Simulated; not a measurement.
**H started midway between two neighbours in monoclinic HfO2, 97 atoms, charge −1 (first site at 0.413, 0.345, 0.613 in fractions of the cell)**

All numbers come from an electronic-structure code (PAW, plane waves, no spin–orbit coupling) at the single k point (¼, ¼, ¼) without its symmetry partners. The atoms were relaxed with PBEsol in a fixed cell; other functionals are single points on those atoms unless said otherwise. The valence top and gap of the host come from its small cell on a dense mesh, with the band extrema sought between the mesh points, lined up by the mean potential, PBEsol gap 3.97 eV, HSE06 gap 5.67 eV. The charge correction uses an assumed dielectric constant of 18.

Cell: a = 10.192 Å, b = 10.353 Å, c = 10.541 Å, α = 90.00°, β = 99.61°, γ = 90.00°.

Nearest atoms after relaxation, from the placed atom (for vacancies from the middle of the vacant sites): Hf at 2.08 Å, Hf at 2.10 Å, O at 2.14 Å, Hf at 2.18 Å, O at 2.19 Å, O at 2.49 Å, O at 2.51 Å, O at 2.51 Å.

Chemical potentials μ are those of reference phases of the elements at zero temperature by the same functional (the usual solids, diamond for C, grey Sn, and the molecules H2, N2, O2, F2, Cl2, Br2 and S8).

```
functional  E(defect) − E(host) − Σ nμ + q·E_VBM (eV)  monopole (eV)  alignment (eV)  formation energy at E_F = VBM (eV)  moment (μB)               wall time, shared host
    PBEsol                                       4.69           0.11           -0.03                                4.77  0 (no spin)  4.5 min on NVIDIA H100 (relaxation)
     HSE06                                       6.08           0.11           -0.03                                6.16  0 (no spin)               4.5 min on NVIDIA H100
```

HSE06 one-electron levels near the gap (the ten most localised at most), from the host's valence top, not corrected for the charge's images:

```csv
level (eV),spin,filling,atoms sharing it,element of the atom with most weight
-0.27,both,2.00,20.7,O
-0.09,both,2.00,20.2,O
0.23,both,2.00,5.1,O
0.62,both,2.00,6.2,H
5.85,both,0.00,56.6,spread
```

All elements are taken at their own reference at once; growth conditions shift these energies, within the limits that competing phases set.

One k point and a cell of this size can leave errors of several tenths of an eV in such numbers.

The added hydrogen has become a hydride rather than part of a hydroxyl group. Its shortest contacts are to Hf, at 2.08 and 2.10 Å, while the nearest O, at 2.14 Å, is far outside covalent O–H bonding range. The filled level at 0.62 eV, low in the HSE06 gap and weighted most on H, fits this picture. The positive potential of the surrounding cations stabilises the H 1s pair, but hydrogen is less electronegative than oxygen, so the pair stays above the mainly O 2p valence band. Its spread over several atoms suggests some mixing with neighbouring orbitals.

The formation energy is high with the Fermi level at the valence top, because the extra electron must then be taken from there, and it falls as the Fermi level rises. The larger HSE06 value probably reflects, in part, a deeper valence top. Without the neutral and positive states, each relaxed at its own preferred site, the calculation can't show where in the gap hydride becomes the favoured form of hydrogen.
